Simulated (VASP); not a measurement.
BaO, 4 atoms in the cell. The structure is tetragonal, space group I4/mmm (No. 139). The conventional cell has a = 3.983 Å, b = 3.983 Å, c = 5.323 Å, α = 90.00°, β = 90.00°, γ = 90.00°. Ba (site symmetry 4/mmm) is surrounded by 6 O at 2.66 to 2.82 Å. O (site symmetry 4/mmm) is surrounded by 6 Ba at 2.66 to 2.82 Å. The cell comes from a database or a generator and needn't be the stable form of this composition.

| Property | Result |
| --- | --- |
| Program | VASP 6.6.1 |
| Task | single point |
| Functional | PBEsol |
| Potentials or basis | VASP PAW PBE potentials, release 64 (Ba_sv, O) |
| Cutoff | 520 eV |
| k mesh | 8 × 8 × 6 |
| Occupations | gaussian, width 0.02 eV |
| Spin | no spin polarisation |
| Dipole correction | no |
| Further INCAR settings | ALGO = Normal; EDIFF = 1e-06; NBANDS = 24 |

Potentials or basis: VASP PAW PBE potentials, release 64 (Ba_sv, O).

Command:

```console
$ cat potpaw_PBE.64/Ba_sv/POTCAR potpaw_PBE.64/O/POTCAR > POTCAR
$ mpirun -np 1 vasp_std > vasp.out
```

Hardware: 1 thread of AMD EPYC 9R45 96-Core Processor (Zen 5) (shared host).

Problem. Estimate the wall time of this run.

Solution. Run time: 51 s on 1 thread of AMD EPYC 9R45 96-Core Processor (Zen 5), on a shared host, peak memory 0.22 GiB. Counts: scf iterations 14, k points 60.
